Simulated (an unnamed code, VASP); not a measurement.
# ZnH2 in VASP and in the unnamed code

File INCAR:

```
  PREC = Accurate
  ENCUT = 600
  EDIFF = 1E-6
  ISMEAR = 0
  SIGMA = 0.1
  LREAL = False
  LASPH = True
  NELM = 80
  ALGO = Normal
  ISIF = 3
  LWAVE = False
  LCHARG = False
  GGA = PE
  IBRION = 2
  NSW = 90
  EDIFFG = -0.04
```

The input KPOINTS:

```
regular mesh
0
Gamma
  6 6 4
```

File POSCAR:

```
ZnH2
1.0
    2.0726673700     -2.4064243600      0.0000000000
    2.0726673700      2.4064243600      0.0000000000
    0.0000000000      0.0000000000      5.7345401100
Zn H
1 2
Direct
    0.5000000000      0.5000000000      0.0000000000
    0.0000000000      0.0000000000      0.0000000000
    0.5000000000      0.5000000000      0.5000000000
```

Input for the unnamed code:

```yaml
crystal:
  lattice:
    - [2.07266737, -2.40642436, 0.0]
    - [2.07266737, 2.40642436, 0.0]
    - [0.0, 0.0, 5.73454011]
  atoms:
    - { symbol: Zn, position: [0.5, 0.5, 0.0] }
    - { symbol: H, position: [0.0, 0.0, 0.0] }
    - { symbol: H, position: [0.5, 0.5, 0.5] }
basis:
  ecutwfc: 420
kpoints:
  mp_grid: { grid: [6, 6, 4] }
hamiltonian:
  xc: pbe
scf:
  occupations: { method: gaussian, width: 0.1 }
  lower_state_search: "off"
output:
  forces: true
  stress: true
  eigenvalues: true
relax:
  adjacent_minimum: "off"
  f_tol: 0.04
  max_steps: 70
  cell: { stress_tol: 0.4 }
```

Alike in both runs: task relaxation of cell and atoms; functional PBE; k mesh 6 × 6 × 4; occupations gaussian, width 0.1 eV; no spin polarisation.

|  | VASP | unnamed code |
| --- | --- | --- |
| version | VASP 6.6.1 | unnamed code |
| potentials or method | VASP PAW PBE potentials, release 64 (Zn, H) | scalar-relativistic, plane waves, PAW |
| plane-wave cutoff (eV) | 600 | 420 |
| valence electrons in the cell | 14 | 14 |

|  | VASP | unnamed code | unnamed code less VASP |
| --- | --- | --- | --- |
| gap on the k mesh at the Fermi level, each at its own relaxed structure (eV) | none | none | - |
| relaxed volume (Å³/atom) | 8.99 | 9.01 | +0.019 |
| relaxed cell length with the largest relative difference (Å) | 3.374 | 3.363 | -0.0109 |
| energy change over the relaxation (meV/atom) | -858 | -862 | -3.6 |

A gap of «none» marks a metal or a gap that the smearing closes.

Caveats: the volume moved by over 15 % (VASP).

Cost of the runs:

- unnamed code: 23 s of wall time on 1 thread of an Intel Xeon Platinum 8375C (Ice Lake), started by `dft run input.yaml --threads 1 --pin off --max-ram 2560MiB --backend cpu --events-out ev --progress --plain --runs-dir out`.

Each run was timed once on a shared host, so it is rough. The unnamed code's time covers its whole relaxation, of 13 steps. The unnamed code was a development build.
